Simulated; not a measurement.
The calculation used DFT PBE, scalar-relativistic, plane waves, PAW. All cells share a 420 eV cutoff and Γ-centred k meshes spaced at most about 0.3 Å⁻¹ (about 0.25 or finer for metals, 2π included). No spin polarisation.

Temperature and zero-point effects are left out.

**Question.** Which of these relaxed structures of BaY2Si2 is the lowest in energy?
A.

```
Ba Y Si
1.0
     4.70235    0.00000    0.00000
     0.00000    4.70235    0.00000
     0.00000    0.00000    7.01783
Ba Y Si
1 2 2
Cartesian
  0.0000 0.0000 0.0000
  2.3512 2.3512 5.1391
  2.3512 2.3512 1.8787
  2.3512 0.0000 3.5089
  0.0000 2.3512 3.5089
```

B.

```
Ba Y Si
1.0
     4.02366    0.00000    0.00000
    -2.01183    3.48459    0.00000
     0.00000    0.00000   11.12747
Ba Y Si
1 2 2
Direct
  0.00000 0.00000 0.00000
  0.00000 0.00000 0.33290
  0.00000 0.00000 0.66710
  0.33333 0.66667 0.50000
  0.66667 0.33333 0.50000
```

C.

```
Ba Y Si
1.0
     4.86280    0.00000    0.00000
    -2.43140    4.21131    0.00000
     0.00000    0.00000    8.14604
Ba Y Si
1 2 2
Cartesian
  0.0000 0.0000 0.0000
  2.4314 1.4038 2.9686
  0.0000 2.8075 5.1775
  2.4314 1.4038 5.9339
  0.0000 2.8075 2.2122
```

**Answer.** C. The next of these, B, lies 167 meV/atom higher. Forms: C P-3m1; B P6/mmm; A P4/mmm. Counting Si atoms around Ba and Y (those within 1.25 times the shortest such distance or 1.15 times the sum of covalent radii, 1.27 where that leaves under three; a plus sign parts nearer from farther groups; the shortest distance is added where it exceeds 1.18 times the sum of covalent radii): C has Ba 6, Y 4; B has Ba 12+12 from 6.0 Å, Y 6; A has Ba 8 from 4.2 Å, Y 4. B holds Si–Si nets (shortest 2.32 Å) (bonds between like non-metal atoms; other contacts aren't counted). All come from invented guesses. Shaken at random and relaxed again, C came back. The lowest form computed isn't among them: it has the ThCr2Si2 type, space group I4/mmm (No. 139), 28.7 Å³/atom and lies 27 meV/atom below the best shown.

Cells without such a test can be saddle points. Some candidate types were left out of the draw beforehand, so a known form may be missing.
